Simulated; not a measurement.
AlB2-type ThSi2

**The experiment.** The Crystallography Open Database holds a cell as deposited of hexagonal ThSi2 (space group P6/mmm), temperature not stated (1961): a, c = 4.136, 4.126 Å, 20.38 Å³/atom.

The computed numbers are results of PBE, scalar-relativistic (no spin polarisation) in a plane-wave PAW code at 420 eV, Γ-centred 10×10×8 mesh, 0.05 eV Gaussian smearing; PAW files: the program's generated set soft_2.

```yaml
crystal:
  lattice:
    - [4.12508, 0.00000, 0.00000]
    - [-2.06254, 3.57242, 0.00000]
    - [0.00000, 0.00000, 4.16494]
  atoms:
    - { symbol: Th, position: [0.00000, 0.00000, 0.00000] }
    - { symbol: Si, position: [0.33333, 0.66667, 0.50000] }
    - { symbol: Si, position: [0.66667, 0.33333, 0.50000] }
```

The start was a prototype's sites filled with these elements; the Crystallography Open Database holds the compound in this structure.

The geometry was relaxed with PBE and stays fixed; the gap of the first row includes a band path, the others are on their meshes. A negative pressure means that the level wants a smaller cell.

| level | k-mesh | gap (eV) | P (GPa) | f electrons (Löwdin) | rough cost (core-min) |
| --- | --- | --- | --- | --- | --- |
| PBE | 10×10×8 | metal | 0.0 | 0.67 | – |

(1) What do the gap and the pressure become under HSE06 (6×6×6)?

(2) Give the gap and the pressure for PBE with spin–orbit coupling (10×10×8).

(3) Give the gap and the pressure for LDA (10×10×8).

(4) Give the gap and the pressure for PBEsol (10×10×8).

(5) Give the gap and the pressure for r²SCAN (10×10×8, 500 eV).

Answers:

(1) Gap zero (metallic), pressure -1.4 GPa; cost of the order of 90 core-seconds.

(2) Gap zero (metallic), pressure -0.2 GPa; cost of the order of 28 core-seconds.

(3) Gap zero (metallic), pressure -4.9 GPa; cost of the order of 4 core-seconds.

(4) Gap zero (metallic), pressure -3.1 GPa; cost of the order of 5 core-seconds.

(5) Gap zero (metallic), pressure -0.3 GPa; cost roughly 10 core-seconds.

**Why the levels differ.**

To first order a pressure P at this geometry moves the equilibrium volume by ΔV/V ≈ P/B0, with B0 = 109 GPa from PBE's equation of state: PBEsol −3.14/108.6 = −2.9 %, about 19.9 Å³/atom; LDA −4.89/108.6 = −4.5 %, about 19.5 Å³/atom; HSE06 −1.39/108.6 = −1.3 %, about 20.2 Å³/atom (from 20.46). These are estimates, not relaxations.

The database's cell has 20.38 Å³/atom; among these estimates PBE comes closest.

The pressures rise from LDA over PBEsol to PBE. The gradient terms favour an uneven density and so weaken the binding; PBEsol's are smaller than PBE's, and LDA has none.

**Against experiment.** PBE gives 4.125, 4.165 Å and 20.46 Å³/atom, +0.4 % in volume (+0.1 % in length) from the database's cell. The axes miss by −0.3 %, +0.9 %, so errors cancel in the volume. 

The hybrid's mesh is coarser. The hybrid's pressure is less tightly converged. Pressures are a third of the stress tensor's trace; costs are rough, on shared cores.
